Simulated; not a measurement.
**Structure relaxation of Mo₃P**

Theory: DFT PBE, scalar-relativistic, plane waves, PAW. Cutoff 420 eV, Γ-centred k mesh, Gaussian smearing, no spin polarisation in the final step.

The start puts Mo₃P on the Na3As structure type (P6_3/mmc, No. 194), with P in place of As, Mo in place of Na, at a guessed volume.

```yaml
crystal:
  lattice:
    - [4.37638, 0.00000, 0.00000]
    - [-2.18819, 3.79006, 0.00000]
    - [0.00000, 0.00000, 7.64564]
  atoms:
    - { symbol: Mo, position: [0.00000, 0.00000, 0.25000] }
    - { symbol: Mo, position: [0.00000, 0.00000, 0.75000] }
    - { symbol: Mo, position: [0.33333, 0.66667, 0.58330] }
    - { symbol: Mo, position: [0.66667, 0.33333, 0.08330] }
    - { symbol: Mo, position: [0.33333, 0.66667, 0.91670] }
    - { symbol: Mo, position: [0.66667, 0.33333, 0.41670] }
    - { symbol: P, position: [0.33333, 0.66667, 0.25000] }
    - { symbol: P, position: [0.66667, 0.33333, 0.75000] }
```

Cell and atoms relax at zero pressure; the relaxation can't lower the symmetry of the start. After a coarse first stage the cell is made exact in the group found at 0.06 Å.

Formation energies are uncorrected and refer to the elements' standard structures at the same level.

Question: Describe the relaxed structure.

Answer: It keeps P6_3/mmc (No. 194). The result has the Na3As structure. Conventional cell: a = 4.388 Å, c = 7.289 Å. Mo on Wyckoff site b (2 atoms of the primitive cell) is coordinated by 3 P at 2.53 Å and 6 Mo at 2.86 Å; Mo on Wyckoff site f (4 atoms of the primitive cell) has 1 P at 2.32 Å, 7 Mo at 2.65–2.86 Å and 3 P at 2.86 Å; around P lie 2 Mo at 2.32 Å, 3 Mo at 2.53 Å and 6 Mo at 2.86 Å.

```
Mo P
1.0
     4.38781    0.00000    0.00000
    -2.19391    3.79996    0.00000
     0.00000    0.00000    7.28878
Mo P
6 2
Direct
  0.00000 0.00000 0.25000
  0.00000 0.00000 0.75000
  0.33333 0.66667 0.56797
  0.66667 0.33333 0.06797
  0.33333 0.66667 0.93203
  0.66667 0.33333 0.43203
  0.33333 0.66667 0.25000
  0.66667 0.33333 0.75000
```

Question: What are its volume, energy, density and gap?

Answer: The volume per atom is 15.19 Å³, the density is 8.71 g/cm³ and the energy over the elements is 0.16 eV/atom. The gap on the 12×12×6 mesh is 0 eV (a metal).

The final run used a 12×12×6 mesh on its 8-atom cell and 0.10 eV smearing. For metals, differences of a few meV/atom aren't resolved. Symmetry constrained the relaxation, so the result can be a saddle point.

Cost: 4 runs of about 2.1 core-minutes in all, on Intel Xeon 6975P-C (Granite Rapids) (shared hosts).